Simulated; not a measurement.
A trial cell of Bi₂Te₅, before relaxation:

```cif
data_structure
_symmetry_space_group_name_H-M 'R-3m:H'
_symmetry_Int_Tables_number 166
_cell_length_a 5.4431
_cell_length_b 5.4431
_cell_length_c 26.4208
_cell_angle_alpha 90.000
_cell_angle_beta 90.000
_cell_angle_gamma 120.000
_cell_volume 677.90
loop_
_atom_site_label
_atom_site_type_symbol
_atom_site_symmetry_multiplicity
_atom_site_Wyckoff_symbol
_atom_site_fract_x
_atom_site_fract_y
_atom_site_fract_z
_atom_site_occupancy
Bi1 Bi 6 c 0.00000 0.00000 0.24840 1
Te1 Te 6 c 0.33333 0.66667 0.28965 1
Te2 Te 6 c 0.00000 0.00000 0.12652 1
Te3 Te 3 a 0.00000 0.00000 0.00000 1
```

Computed with an electronic-structure code, DFT PBE, scalar-relativistic, plane waves, PAW. Cutoff 420 eV, Gaussian smearing, Γ-centred meshes. Cell and atoms relax first on a coarse mesh, the cell is then made exact in the group found at 0.06 to 0.08 Å, and last on a converged mesh; the steps can't lower the symmetry of their start. No spin polarisation.

A guess keeps its type if space group and coordination stay and the shape of the cell changes little (axis ratios within about 15 %, angles within 6°); the volume may change.

Question: Does this structure survive the relaxation?

Answer: It doesn't keep its type. The symmetry stays R-3m (No. 166). The volume per atom grows by 12.5 %, from 32.3 to 36.3 Å³. The shortest distance goes from 3.22 Å (Bi–Te) to 3.10 Å (Bi–Te). The ratio c/a of the conventional cell changes by a factor of 1.83. Counting neighbours within 15 % of an atom's shortest distance, the start has Bi 8, Te 5/7/8 and the end Bi 6, Te 3/6. In detail, at the end around Bi lie 3 Te at 3.10 Å and 3 Te at 3.31 Å; Te on a site of symmetry 3m is surrounded by 3 Te at 3.18 Å and 3 Bi at 3.31 Å; around Te on a second site of symmetry 3m lie 3 Bi at 3.10 Å; 1 more site not described.

```cif
data_structure
_symmetry_space_group_name_H-M 'R-3m:H'
_symmetry_Int_Tables_number 166
_cell_length_a 4.6329
_cell_length_b 4.6329
_cell_length_c 41.0414
_cell_angle_alpha 90.000
_cell_angle_beta 90.000
_cell_angle_gamma 120.000
_cell_volume 762.88
loop_
_atom_site_label
_atom_site_type_symbol
_atom_site_symmetry_multiplicity
_atom_site_Wyckoff_symbol
_atom_site_fract_x
_atom_site_fract_y
_atom_site_fract_z
_atom_site_occupancy
Bi1 Bi 6 c 0.33333 0.66667 0.91086 1
Te1 Te 6 c 0.66667 0.33333 0.95820 1
Te2 Te 6 c 0.33333 0.66667 0.79396 1
Te3 Te 3 a 0.00000 0.00000 0.00000 1
```

The zero of energy is the elements' standard structures at the same level; no fitted shifts are applied.

Question: At what energy does it end?

Answer: −0.05 eV/atom.

The last run used a 12×12×12 mesh for its 7-atom cell and Gaussian smearing of 0.10 eV. Weakly bound directions are ill-defined at this level, which has no dispersion term. Spin–orbit coupling, which can matter for Bi and Te, is left out. The reference form of Te is held partly by dispersion forces, which this level lacks. A structure relaxed within its symmetry needn't be a true minimum. Another cell of the same search, in R-3m, lies 17 meV/atom lower, so this cell isn't the stable form at this level.

In counts of neighbours, a slash parts the counts of unlike sites.

Time and hardware: 3 of the runs behind this (inputs of 7 atoms; 1 unconverged or failed) lasted 2 to 4.6 min of wall time each, on 1 to 4 threads of AMD EPYC 7R43 (Zen 3). Launch command of the longest: `dft run input.yaml --threads 1 --pin off --max-ram 2560MiB --backend cpu --events-out ev --progress --plain --runs-dir out`. The hosts were shared with other jobs. The program was a development build.
